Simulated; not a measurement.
## Two states of VF2

```
V F
1.0
     4.81720    0.00000    0.00000
     0.00000    4.81720    0.00000
     0.00000    0.00000    3.16660
V F
2 4
Direct
  0.00000 0.00000 0.00000
  0.50000 0.50000 0.50000
  0.30400 0.30400 0.00000
  0.69600 0.69600 0.00000
  0.80400 0.19600 0.50000
  0.19600 0.80400 0.50000
```

Single point with r2SCAN. Cutoff 500 eV, PAW datasets, 5×5×7 Γ-centred k mesh, fermi-dirac filling (width 0.0666 eV).

State A: V1 up, V2 down (collinear spin). State B: V1 up, V2 up (collinear spin).

Task: Compare the two self-consistent states.

Result: They are level within 1 meV an atom.

```tsv
state	free energy (meV/atom)	largest moment in a small sphere (μB)	net moment (μB/cell)	gap on mesh (eV)	pressure (GPa)	largest force (eV/Å)
A	0.5	2.26	0.00	2.16	1.7	0.03
B	0.0	2.27	6.00	1.44	1.8	0.04
```

Origin: a known structure type with other elements, at an estimated volume, so it need not be a known compound. Caveats: an odd or shifted mesh can miss the band edges, so this level's true gap may be smaller.

Timing: two timed runs behind this (inputs of 6 atoms) took 35 s of wall time each, on one thread (processor not recorded). The program was a development build.
